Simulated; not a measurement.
Molecular dynamics on a 2×2×2 supercell (16 atoms) of CuI (zincblende), relaxed with r2SCAN. Forces come from r2SCAN in a PAW code: constant energy and volume (NVE), velocities drawn at 1700 K, steps of 1 fs. Computed, non-magnetic; the trajectory is short and the cell small, so nothing here is a converged average.

```yaml
crystal:
  lattice:
    - [0.0, 6.0240582224, 6.0240582224]
    - [6.0240582224, 0.0, 6.0240582224]
    - [6.0240582224, 6.0240582224, 0.0]
  atoms:
    - { symbol: Cu, position: [0.0, 0.0, 0.0] }
    - { symbol: I, position: [0.125, 0.125, 0.125] }
    - { symbol: Cu, position: [0.0, 0.0, 0.5] }
    - { symbol: I, position: [0.125, 0.125, 0.625] }
    - { symbol: Cu, position: [0.0, 0.5, 0.0] }
    - { symbol: I, position: [0.125, 0.625, 0.125] }
    - { symbol: Cu, position: [0.0, 0.5, 0.5] }
    - { symbol: I, position: [0.125, 0.625, 0.625] }
    - { symbol: Cu, position: [0.5, 0.0, 0.0] }
    - { symbol: I, position: [0.625, 0.125, 0.125] }
    - { symbol: Cu, position: [0.5, 0.0, 0.5] }
    - { symbol: I, position: [0.625, 0.125, 0.625] }
    - { symbol: Cu, position: [0.5, 0.5, 0.0] }
    - { symbol: I, position: [0.625, 0.625, 0.125] }
    - { symbol: Cu, position: [0.5, 0.5, 0.5] }
    - { symbol: I, position: [0.625, 0.625, 0.625] }
kpoints:
  mp_grid: { grid: [2, 2, 2] }
hamiltonian:
  xc: r2scan
scf:
  occupations: { method: fermi_dirac, width: 0.146 }
md:
  ensemble: nve
  temperature: 1700
  timestep: 1.0
  n_steps: 40
  initial_velocities: maxwell_boltzmann
  seed: 7477
```

Run as `dft run input.yaml --threads 4 --pin off --max-ram 3686MiB --backend cpu --events-out ev --progress --plain --runs-dir out`. It ended after 7.7 min on 4 threads of Arm Neoverse N1, with other jobs on the host, load about 0.8 per core; peak host memory 3 GiB.

```tsv
step	t (fs)	T (K)	free energy F from step 0 (meV/atom)	kinetic energy (meV/atom)	largest force (eV/Å)
0	0	1700	0.0	206.0	0.00
1	1	1699	0.1	205.9	0.06
2	2	1698	0.3	205.7	0.12
3	3	1695	0.6	205.4	0.18
4	4	1691	1.1	204.9	0.24
5	5	1685	1.8	204.2	0.30
6	6	1679	2.6	203.4	0.36
7	7	1671	3.5	202.5	0.42
8	8	1662	4.6	201.5	0.48
9	9	1653	5.7	200.3	0.54
10	10	1642	7.1	198.9	0.59
11	11	1630	8.5	197.5	0.66
```

The temperature goes from 1700 K to 1630 K in 11 fs. The conserved energy stays within 0.00 meV an atom. By the last step the atoms have moved 0.08 Å in the root mean square, the drift of the whole cell taken out, 0.11 Å at most. The job's limit cut the run after 11 of 40 steps.

Positions (Å) and forces (eV/Å) at step 11:
```
Cu  -0.044   0.028   0.032     0.020  -0.020  -0.020
I    1.516   1.506   1.456    -0.076   0.126   0.248
Cu   2.989   2.947  -0.094    -0.008   0.186   0.091
I    4.509   4.494   1.465     0.023  -0.193   0.085
Cu   2.943  -0.071   2.999     0.161   0.404  -0.058
I    4.514   1.484   4.526    -0.268   0.184  -0.042
Cu   5.984   2.980   3.023     0.061   0.056  -0.032
I    7.547   4.543   4.479    -0.425  -0.261   0.358
Cu   0.070   3.063   2.976    -0.113  -0.062   0.032
I    1.479   4.543   4.579     0.138  -0.033  -0.274
Cu   3.053   5.928   2.967    -0.053   0.154   0.242
I    4.563   7.538   4.552     0.020  -0.135  -0.435
Cu   3.004   3.091   6.071    -0.036  -0.267  -0.156
I    4.451   4.534   7.556     0.644   0.037  -0.115
Cu   6.072   6.086   6.028    -0.008  -0.159   0.109
I    7.577   7.526   7.578    -0.079  -0.017  -0.032
```
